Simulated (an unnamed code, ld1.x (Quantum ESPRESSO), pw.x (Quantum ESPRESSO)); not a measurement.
Equation-of-state test of one PAW potential (Ti)

* Element: Ti (Z = 22)
* Generator: ld1.x (Quantum ESPRESSO) 7.5
* Type: PAW
* Functional: PBE
* Relativity: scalar-relativistic
* Frozen core: [Ne] 3s2
* Valence charge: 10
* Reference configuration: 3p6 3d2 4s1.75 4p0.25
* Partial waves: 4s (bound): rcut 2.75, rcutus 3.00 bohr; 4s channel at 3.4 Ry: rcut 2.75, rcutus 3.00 bohr; 3p (bound): rcut 1.50, rcutus 1.65 bohr; 4p (bound): rcut 1.50, rcutus 1.65 bohr; 3d (bound): rcut 2.10, rcutus 2.75 bohr; 3d channel at 1.8 Ry: rcut 2.10, rcutus 2.75 bohr
* Local potential: all-electron potential smoothed inside 2.45 bohr (lloc = -1)
* Core correction: Bessel-smoothed model core inside 1.30 bohr
* Augmentation charge: PSQ, inside the norm-conserving radii

Atomic tests: cutoffs needed: 30 Ry and 50 Ry (the cutoffs (Ry, on a coarse ladder) from which the occupation-weighted sum of valence levels, in a spherical-Bessel basis at the reference potential, stays within 10 and 1 mRy of its value at 400 Ry); ghost test: no extra level below or beside the all-electron valence levels (s, p, d, f tested) (spherical-Bessel basis up to 400 Ry, 20 bohr box); largest excitation error: -71 meV (all-electron minus pseudo) for 3p6 3d1 4s0 4p0, out of 7 test configurations.

Crystal test: fcc Ti in pw.x 7.5, no spin, 14³ k-points, Fermi–Dirac smearing 0.01 Ry, cutoffs 60/480 Ry. The reference is all-electron LAPW (unnamed code) with the same functional, mesh and smearing; V0 and B0 come from Birch–Murnaghan fits to the pressures at five volumes. Errors are pseudo minus all-electron; Δ is the rms difference of the E(V) curves that follow from these fits, minima aligned, over ±6 % about the mean V0. Mesh and smearing are coarse, so the numbers serve the comparison and aren't converged zero-temperature values; the lattice is a test structure that the element need not adopt.

```json
{"V (Å³/atom)": "16.608", "P all-electron (GPa)": "5.83", "P pseudo (GPa)": "5.12"}
{"V (Å³/atom)": "17.045", "P all-electron (GPa)": "2.70", "P pseudo (GPa)": "2.03"}
{"V (Å³/atom)": "17.482", "P all-electron (GPa)": "-0.10", "P pseudo (GPa)": "-0.72"}
{"V (Å³/atom)": "17.919", "P all-electron (GPa)": "-2.60", "P pseudo (GPa)": "-3.15"}
{"V (Å³/atom)": "18.356", "P all-electron (GPa)": "-4.83", "P pseudo (GPa)": "-5.33"}
```

All-electron: a0 = 4.119 Å (V0 = 17.47 Å³/atom), B0 = 106.1 GPa.

Pseudopotential: mean pressure error (GPa): -0.61; a0 (Å): 4.111; a0 error (%): -0.20; B0 error (%): +0.1; Δ (meV/atom): 2.4. The largest radius (3.00 bohr) exceeds half the bond length (2.75 bohr), so the spheres overlap, which is one possible source of error among others.

Q: At the middle volume, how do free energy and pressure move when the wave cutoff is lowered (ecutrho held at 480 Ry)?

A:

```json
{"cutoff (Ry)": "27", "shift of F (meV/atom)": "+478.3", "shift of P (GPa)": "-11.80"}
{"cutoff (Ry)": "36", "shift of F (meV/atom)": "+113.9", "shift of P (GPa)": "-3.18"}
{"cutoff (Ry)": "48", "shift of F (meV/atom)": "+9.2", "shift of P (GPa)": "-0.70"}
```

The run at the middle volume (104 k-points, 15 iterations) took about 36 s on one core of a shared host (Neoverse-V2, 96 threads, 742 GiB, load 34).
